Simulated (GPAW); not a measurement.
Runs of GPAW 26.7.0 on AlCu. Symmetry: F-43m, No. 216, cubic system. Conventional cell: a = 4.514 Å, b = 4.514 Å, c = 4.514 Å, α = 90.00°, β = 90.00°, γ = 90.00°. Al (site symmetry -43m) has 4 Cu at 1.95 Å as nearest neighbours. Cu (site symmetry -43m) has 4 Al at 1.95 Å as nearest neighbours. The cell was built by a generator and needn't be a form met in nature.

```csv
level,gap on the mesh (eV),pressure (GPa),relaxed volume (Å³/atom)
PBE,none,0.1,21.51
PBE+D3M(BJ),none,0.0,19.17
PBE+D3(BJ)+ATM,none,0.0,(b)
PBE+D3(BJ),none,0.0,20.55
PBE+D3,none,0.0,20.56
PBE+D3(op),none,0.0,(a)
```

Alike in all rows: task relaxation of cell and atoms; potentials or basis GPAW PAW data sets (gpaw-data 1.2.1), pw; no spin polarisation; cell relaxed; k mesh 10 × 10 × 10; cutoff (eV) 600; smearing fermi-dirac 0.05 eV.

**Question.** Estimate the missing entries.

**Answer.** (a) 20.49; (b) 20.66.

Caveats: with these Cu and Au data sets, volumes or pressures lay over 1.5 % or 2 GPa off other programs in two to four cells of ten; the real-space grid changes only in steps as the cell moves; the volume moved by over 15 % at a fixed basis, so the end points are rough; pairwise dispersion overbinds metals, which lowers pressure and volume (some runs).

A k mesh can miss the band edges.

A gap of «none» marks a metal or a gap under the smearing width.

Not every run made on this cell is shown here.

Cost: 6 timed runs behind this (inputs of 2 atoms) took 2 to 2.2 min of wall time each (median 2.1 min), on one thread of Arm Neoverse V1. For example: PBE+D3(BJ) cell relaxation, 2.1 min; PBE+D3 cell relaxation, 2.1 min; PBE cell relaxation, 2.2 min. Each time covers all that its run computed. The hosts were shared, so the times are rough.
